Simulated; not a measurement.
# Sb2Au: from a trial structure to a relaxed crystal

Method: DFT PBE, scalar-relativistic, plane waves, PAW. Cutoff 420 eV, Γ-centred k mesh, Gaussian smearing, no spin polarisation in the final step.

The start puts Sb2Au on the Cu2Sb structure type (P4/nmm, No. 129), with Au in place of Sb, Sb in place of Cu, at a guessed volume.

```
CELL_PARAMETERS angstrom
4.53198 0.00000 0.00000
0.00000 4.53198 0.00000
0.00000 0.00000 6.91491
ATOMIC_POSITIONS crystal
Sb 0.00000 0.00000 0.00000
Sb 0.50000 0.50000 0.00000
Sb 0.00000 0.50000 0.27000
Sb 0.50000 0.00000 0.73000
Au 0.00000 0.50000 0.70000
Au 0.50000 0.00000 0.30000
```

Cell and atoms relax at zero pressure; the relaxation can't lower the symmetry of the start. After a coarse first stage the cell is made exact in the group found at 0.06 Å.

Formation energies are uncorrected and refer to the elements' standard structures at the same level.

Problem. Which crystal results?

Solution. It keeps P4/nmm (No. 129), but not the shape of the type it started on. Conventional cell: a = 4.280 Å, c = 8.227 Å. Sb on Wyckoff site a (2 atoms of the primitive cell) is coordinated by 4 Sb at 3.03 Å, 4 Au at 3.32 Å and 4 Sb at 3.62 Å; Sb on Wyckoff site c (2 atoms of the primitive cell) is coordinated by 1 Au at 2.76 Å and 4 Au at 3.05 Å; Au is coordinated by 1 Sb at 2.76 Å, 4 Sb at 3.05 Å and 4 Sb at 3.32 Å.

Space group P4/nmm:1 (No. 129). a = 4.280 Å, b = 4.280 Å, c = 8.227 Å, α = 90.00°, β = 90.00°, γ = 90.00°
```
atom site symmetry x y z
  Sb    2a      -4m2  0.0000  0.0000  0.0000
  Sb    2c       4mm  0.0000  0.5000  0.3549
  Au    2c       4mm  0.0000  0.5000  0.6908
```

Problem. What are its volume, energy, density and gap?

Solution. The volume per atom is 25.11 Å³ and the density is 9.71 g/cm³. The energy over the elements is 0.15 eV/atom and the gap on the 10×10×6 mesh is 0 eV (a metal).

The final run used a 10×10×6 mesh on its 6-atom cell and 0.10 eV smearing. For metals, differences of a few meV/atom aren't resolved. Spin–orbit coupling is left out. A structure relaxed within its symmetry needn't be a true minimum. The steps took roughly 8 core-minutes in all.